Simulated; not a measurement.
# TlSbTe2: the cost of one run

Computed with an electronic-structure code (DFT PBE+D3(BJ), scalar-relativistic, plane waves, PAW, unless a step's input says otherwise).

5 further runs of the same task are left out: 2 that didn't finish, 3 set aside as unsound or not needed.

## Step 1: The system as given

It takes space group R-3m (No. 166, trigonal). The conventional cell has a = 4.425 Å, b = 4.425 Å, c = 23.303 Å, α = 90.00°, β = 90.00°, γ = 120.00°. Tl (site symmetry -3m) has 6 Te at 3.31 Å as nearest neighbours. Around Sb (site symmetry -3m) lie 6 Te at 3.11 Å. Te (site symmetry 3m) has 3 Sb at 3.11 Å and 3 Tl at 3.31 Å as nearest neighbours.

As a file:

```cif
data_structure
_symmetry_space_group_name_H-M 'P 1'
_symmetry_Int_Tables_number 1
_cell_length_a 8.1770
_cell_length_b 8.1770
_cell_length_c 8.1770
_cell_angle_alpha 31.397
_cell_angle_beta 31.397
_cell_angle_gamma 31.397
_cell_volume 131.72
loop_
_atom_site_label
_atom_site_type_symbol
_atom_site_fract_x
_atom_site_fract_y
_atom_site_fract_z
_atom_site_occupancy
Tl1 Tl 0.00000 0.00000 0.00000 1
Sb1 Sb 0.50000 0.50000 0.50000 1
Te1 Te 0.24300 0.24300 0.24300 1
Te2 Te 0.75700 0.75700 0.75700 1
```

The structure comes from the Crystallography Open Database.

(A quick probe on a coarse mesh, which set the mesh and smearing, is not shown.)

## Step 3: The relaxation

input.yaml

```yaml
crystal:
  lattice:
    - [2.2125, 1.2773874706, 7.7676666667]
    - [-2.2125, 1.2773874706, 7.7676666667]
    - [0.0, -2.5547749412, 7.7676666667]
  atoms:
    - { symbol: Tl, position: [0.0, 0.0, 0.0] }
    - { symbol: Sb, position: [0.5, 0.5, 0.5] }
    - { symbol: Te, position: [0.243, 0.243, 0.243] }
    - { symbol: Te, position: [0.757, 0.757, 0.757] }
basis:
  ecutwfc: 420
kpoints:
  mp_grid: { grid: [12, 12, 12] }
hamiltonian:
  xc: pbe
  dispersion: d3bj
scf:
  occupations: { method: gaussian, width: 0.1 }
output:
  forces: true
  stress: true
  eigenvalues: true
relax:
  adjacent_minimum: "off"
  f_tol: 0.02
  max_steps: 70
  cell: { stress_tol: 0.1 }
```

Launch:

```sh
dft run input.yaml --threads 2 --pin off --max-ram 5120MiB --backend cpu --events-out ev --progress --plain --runs-dir out
```

What time and memory should one allow on 2 threads of Arm Neoverse V2, shared host?

About 2.2 min, with a peak of 0.89 GiB.
